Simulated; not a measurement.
An ordered 4-atom cell of MgZnO2 on the zincblende lattice (P-4m2) at its r2SCAN geometry, run at 2 levels of theory. Spin-unpolarised throughout. Whether this structure exists isn't addressed.

The r2SCAN input:
```yaml
crystal:
  lattice:
    - [3.2402285734, 0.0, 0.0]
    - [0.0, 3.2402285734, 0.0]
    - [0.0, 0.0, 4.4964554764]
  atoms:
    - { symbol: Mg, position: [0.0, 0.0, 0.0] }
    - { symbol: O, position: [0.0, 0.5, 0.2469693232] }
    - { symbol: Zn, position: [0.5, 0.5, 0.5] }
    - { symbol: O, position: [0.5, 0.0, 0.7530306768] }
kpoints:
  mp_grid: { grid: [8, 8, 6] }
  band_path:
    path:
      - [0.0, 0.0, 0.0]
      - [0.0, 0.5, 0.0]
      - [0.5, 0.5, 0.0]
      - [0.0, 0.0, 0.5]
      - [0.0, 0.5, 0.5]
      - [0.5, 0.5, 0.5]
    npoints: 1
hamiltonian:
  xc: r2scan
scf:
  occupations: { method: fixed }
  n_extra_bands: 5
output:
  forces: true
  stress: true
  eigenvalues: true
```

Main results, then, where recorded, the levels near the gap in eV from the Fermi energy (columns number the bands from 0), one row a point of the path (Γ, X, M, Z, R, A):
```
Crystal: 4 atoms, lattice volume = 47.209 Å³
Symmetry: 8 space group operations
Space group: P-4m2 (ITA 115)
```
```
Basis set: ecut = 500 eV, 1205 PW (Γ)
Bands: 22, of which v1, the nominal top of the filled ones, is band 17 counted from 1 (16 counted from 0)
k-points: 60 of 384 (time reversal used)
Free energy (F): -6392.985613 eV
Fermi energy:    5.788941 eV
--- Forces (eV/Å), atoms counted from 1 ---
  atom   1  Mg      0.00000      0.00000      0.00000
  atom   2  O       0.00000      0.00000    -0.00068
  atom   3  Zn      0.00000      0.00000      0.00000
  atom   4  O       0.00000      0.00000      0.00068
--- Stress (GPa, compression-positive) ---
       -0.000607       0.000000       0.000000
        0.000000      -0.000607       0.000000
        0.000000       0.000000       0.016680
  P = ⅓ Tr σ = 0.0052 GPa (0.052 kbar)
```
```tsv
band_12	band_13	band_14	band_15	band_16	band_17	band_18	band_19
-1.924	-1.924	-0.151	0.000	0.000	2.516	6.257	11.735
-2.915	-1.735	-1.242	-0.971	-0.428	7.112	7.679	10.377
-2.188	-1.773	-1.728	-1.728	-1.564	6.237	6.237	10.102
-1.627	-1.627	-1.130	-0.271	-0.271	5.260	5.758	12.512
-3.845	-0.976	-0.854	-0.332	-0.310	6.796	8.489	9.171
-2.661	-2.469	-2.216	-2.216	-1.601	8.021	8.021	10.327
```

r2SCAN gives a direct gap of 2.52 eV at Γ.

HSE06. Against the first input these blocks differ (the band path and keys that only write files left aside):
```yaml
kpoints:
  mp_grid: { grid: [6, 6, 4] }
hamiltonian:
  xc: hse06
```

```
Basis set: ecut = 420 eV, 919 PW (Γ)
Bands: 22, of which v1, the nominal top of the filled ones, is band 17 counted from 1 (16 counted from 0)
k-points: 30 of 144 (time reversal used)
Exchange kernel: α = 0.2500, screened, ω = 0.2079 Å⁻¹, Wigner–Seitz truncation, v(0) = 1043.9584 eV·Å³, q-mesh 6×6×4
hybrid outer 1: dexx = +1.620e-2 eV, tail = 8.61e-5 eV
hybrid outer 2: dexx = +1.118e-6 eV, tail = 3.28e-8 eV, Δε = 4.85e-3 eV, ΔF = 7.67e-4 eV/Å
Free energy (F): -6380.818031 eV
Fermi energy:    4.887288 eV
--- Forces (eV/Å), atoms counted from 1 ---
  atom   1  Mg      0.00000      0.00000      0.00000
  atom   2  O       0.00000      0.00000    -0.05170
  atom   3  Zn      0.00000      0.00000      0.00000
  atom   4  O       0.00000      0.00000      0.05170
--- Stress (GPa, compression-positive) ---
        0.785404       0.000000       0.000000
        0.000000       0.785404       0.000000
        0.000000       0.000000       0.889640
  P = ⅓ Tr σ = 0.8201 GPa (8.201 kbar)
```
```tsv
band_12	band_13	band_14	band_15	band_16	band_17	band_18	band_19
-1.896	-1.896	-0.127	0.000	0.000	3.695	7.386	12.866
-3.025	-1.860	-1.381	-0.981	-0.429	8.498	8.920	11.655
-2.570	-1.753	-1.722	-1.722	-1.595	7.365	7.365	11.574
-1.566	-1.566	-1.319	-0.322	-0.322	6.567	6.917	13.820
-4.153	-0.984	-0.846	-0.338	-0.323	8.134	9.695	10.522
-2.711	-2.666	-2.193	-2.193	-1.844	9.219	9.219	11.937
```

HSE06 gives a direct gap of 3.70 eV at Γ. With the atoms held, the mean pressure is +0.8 GPa (compression positive). (The program warns that its thresholds are loose for a hybrid's stress.)

Small level splittings and stresses of the hybrids carry the error of their coarser meshes.

Totals of different functionals can't be compared.

The meshes of the hybrids are coarse, so their gaps aren't converged to the digits shown.

Timing: 5 timed runs behind this (inputs of 4 atoms) took 6.6 s to 2.1 min of wall time each (median 40 s), on 2 threads of Intel Xeon Platinum 8259CL (Skylake/Cascade Lake). Among them: r2SCAN single point, 12 s; r2SCAN relaxation, 40 s; HSE06 single point, 2.1 min. Launch command: `dft run input.yaml --threads 2 --pin off --max-ram 2211MiB --backend cpu --events-out ev --progress --plain --runs-dir out`. Each time covers all that its run computed. The hosts were shared, so the times are rough. The program was a development build.
